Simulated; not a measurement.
# Calculated with an electronic-structure code: ZrRu, settings compared

Run with:

```bash
dft run input.yaml --threads 1 --pin off --max-ram 2560MiB --backend cpu --events-out ev --progress --plain --runs-dir out
```

Input:

```yaml
crystal:
  lattice:
    - [3.095432, 0.0, 0.0]
    - [0.0, 3.095432, 0.0]
    - [0.0, 0.0, 3.095432]
  atoms:
    - { symbol: Ru, position: [0.5, 0.5, 0.5] }
    - { symbol: Zr, position: [0.0, 0.0, 0.0] }
  symmetry: { tolerance: 0.0003 }
kpoints:
  mp_grid: { grid: [6, 6, 6], shift: [0, 0, 0] }
magnetization:
  spin_polarized: false
scf:
  occupations: { method: fermi_dirac }
hamiltonian:
  pseudopotentials: { kind: paw }
  xc: r2scan
basis:
  ecutwfc: 500
output:
  forces: true
  stress: true
  eigenvalues: true
```

Origin of the cell: a known structure type with other elements, at an estimated volume, so it need not be a known compound.

The smearing width isn't typed, so it takes its default of 0.1 eV.

Output of this run (shortened):

```
SCF iter   1: F=—  HF=-10086.516702 eV  Δρ=1.02e-2  dr2=2.54e-2  dr2_τ=4.90e-2
SCF iter   2: F=—  HF=-10086.588948 eV  Δρ=6.61e-3  dr2=7.01e-3  dr2_τ=5.22e-4
SCF iter   3: F=—  HF=-10086.590296 eV  Δρ=2.48e-3  dr2=2.55e-3  dr2_τ=2.95e-4
SCF iter   4: F=—  HF=-10086.590278 eV  Δρ=2.25e-3  dr2=2.57e-3  dr2_τ=1.76e-4
SCF iter   5: F=—  HF=-10086.590020 eV  Δρ=8.95e-4  dr2=3.90e-4  dr2_τ=1.67e-6
SCF iter   6: F=—  HF=-10086.589974 eV  Δρ=1.82e-4  dr2=1.42e-5  dr2_τ=1.63e-7
SCF iter   7: F=—  HF=-10086.589972 eV  Δρ=1.29e-5  dr2=1.20e-8  dr2_τ=1.17e-8
SCF iter   8: F=-10086.589972 eV  HF=-10086.589972 eV  Δρ=4.14e-6  dr2=6.68e-9  dr2_τ=4.57e-10
SCF 1 converged in 8 iterations: F = -10086.589972 eV  dr2 = 6.68e-9
SCF converged after 8 iterations
Free energy (F): -10086.589972 eV
Harris-Foulkes:  -10086.589972 eV  (|F-HF|=3.53e-9)
Internal energy: -10086.565876 eV  (E = F + TS)
E sigma→0 (E₀):  -10086.577924 eV
Entropy (-TS):   -0.024096 eV (-12.048 meV/atom)
Fermi energy:    22.649467 eV
--- Per-component energies (eV) ---
  E_band       = -94.557070
  E_kinetic    = 863.072489
  E_local      = -1825.052094  (includes V_loc(G=0)·N_el)
  E_nonlocal   = 423.976437
  E_hartree    = 604.715275
  E_xc         = -345.249117
  E_vxc        = -485.951581  (∫ρ·V_xc dr)
  E_paw        = -6451.526226  (= ΣΔE_a)
  E_vpaw       = -311.790657  (= ΣTr[D̂ρ^β])
  E_aug_tail   = 0.000114  (compensation charges beyond the density's cutoff)
  E_vtau       = 31.759443  (kinetic-family band-sum trace: ∫τ·v_τ [+ j·A + Jᵃ·Aᵃ] dr)
  E_ewald      = -3356.027058
  E_core_change = -0.475697  (= ΣΔE_core)
  E_smearing   = -0.024096  (= −TS)
  Σ components = -10086.589972   (vs F -10086.589972, Δ=0.00e0)
--- Forces (eV/Å), atoms counted from 1 ---
  atom   1  Ru     0.000000    -0.000000     0.000000
  atom   2  Zr    -0.000000    -0.000000    -0.000000
  max |Σ_I F_I| component: 0.0 eV/Å
--- Stress (GPa, compression-positive) ---
       40.342136       0.000000       0.000000
        0.000000      40.342136       0.000000
        0.000000       0.000000      40.342136
  P = ⅓ Tr σ = 40.3421 GPa (403.421 kbar)
```

The same input was run again with these changes:

1. `scf.occupations.method` fermi_dirac → gaussian; `scf.occupations.width` default → 0.1; `hamiltonian.hubbard` default → { sites: [{ species: Zr, l: d, u_eff: 2.0 }], double_counting: fll }
2. `scf.n_extra_bands` default → 8; `scf.occupations.method` fermi_dirac → gaussian; `scf.occupations.width` default → 0.3
3. `kpoints.mp_grid.grid` [6, 6, 6] → [9, 9, 9]
4. `kpoints.mp_grid.shift` [0, 0, 0] → [0.5, 0.5, 0.5]

| run | end | SCF iterations | P (GPa) | max force component (eV/Å) | moment (μB) | ΔE(σ→0) (meV/atom) |
| --- | --- | --- | --- | --- | --- | --- |
| base | converged | 8 | 40.34 | 0.000 | – | 0 |
| 1 | converged | 10 | 42.90 | 0.000 | – | – |
| 2 | converged | 8 | 40.32 | 0.000 | – | 0.38 |
| 3 | converged | 8 | 40.74 | 0.000 | – | -22.18 |
| 4 | converged | 7 | 39.19 | 0.000 | – | -49.64 |

Energies are compared only where functional, datasets, charge and starting cell are the same.

Caveats of the base run: no moments, though an odd count or open d shells may carry them; the given cell is far from equilibrium, with atoms too close or a volume far off; the k mesh is coarse if the cell is a metal.

Run 2: wide smearing.

The base run ran for 2.5 s of wall time on 1 CPU thread(s) of a shared host, from the program's own first density.
